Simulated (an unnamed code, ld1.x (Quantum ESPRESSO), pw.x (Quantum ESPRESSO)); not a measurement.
**From atom to crystal: TM potential for Zr**

```json
{
 "Element": "zirconium (Zr)",
 "Generator": "ld1.x (Quantum ESPRESSO) 7.5",
 "Type": "norm-conserving Troullier–Martins (Kleinman–Bylander form)",
 "Functional": "PBEsol",
 "Relativity": "scalar-relativistic",
 "Frozen core": "[Kr]",
 "Valence charge": "4",
 "Reference configuration": "4d1 5s0 5p0 (charge +3)",
 "Partial waves": "5s (bound, empty): rc 2.10 bohr; 5p (bound, empty): rc 3.10 bohr; 4d (bound): rc 1.45 bohr",
 "Local potential": "all-electron potential smoothed inside 3.05 bohr (lloc = -2)",
 "Core correction": "none"
}
```

Atomic tests: cutoffs needed: 35 Ry and 50 Ry (the cutoffs (Ry, on a coarse ladder) from which the occupation-weighted sum of valence levels, in a spherical-Bessel basis at the reference potential, stays within 10 and 1 mRy of its value at 400 Ry); ghost test: no extra level below or beside the all-electron valence levels (s, p, d, f tested) (spherical-Bessel basis up to 400 Ry, 20 bohr box); largest excitation error: +1095 meV (all-electron minus pseudo) for 4d2 5s2 5p0, out of 7 test configurations.

Crystal test: bcc Zr in pw.x 7.5, no spin, 13³ k-points, Fermi–Dirac smearing 0.01 Ry, cutoffs 60/240 Ry. The reference is all-electron LAPW (unnamed code) with the same functional, mesh and smearing; V0 and B0 come from Birch–Murnaghan fits to the pressures at five volumes. Errors are pseudo minus all-electron; Δ is the rms difference of the E(V) curves that follow from these fits, minima aligned, over ±6 % about the mean V0. Mesh and smearing are coarse, so the numbers serve the comparison and aren't converged zero-temperature values; the lattice is a test structure that the element need not adopt.

```csv
V (Å³/atom),P all-electron (GPa),P pseudo (GPa)
21.067,4.13,-25.41
21.622,1.50,-26.67
22.176,-0.86,-27.75
22.730,-2.98,-28.68
23.285,-4.88,-29.46
```

All-electron: a0 = 3.529 Å (V0 = 21.97 Å³/atom), B0 = 92.2 GPa.

Pseudopotential: mean pressure error (GPa): -26.97. The pressure does not cross zero within the volumes sampled, so no fit is given. The largest radius (3.10 bohr) exceeds half the bond length (2.90 bohr), so the spheres overlap, which is one possible source of error among others. This is a poor potential for the solid.

At the middle volume, how do free energy and pressure move when the wave cutoff is lowered (ecutrho kept at four times it)?

```csv
cutoff (Ry),shift of F (meV/atom),shift of P (GPa)
27,+346.5,-6.15
36,+89.6,-1.60
48,+15.3,-0.45
```

The run at the middle volume (84 k-points, 15 iterations) took about 17 s on one core of a shared host (Neoverse-V1, 32 threads, 247 GiB, load 25).
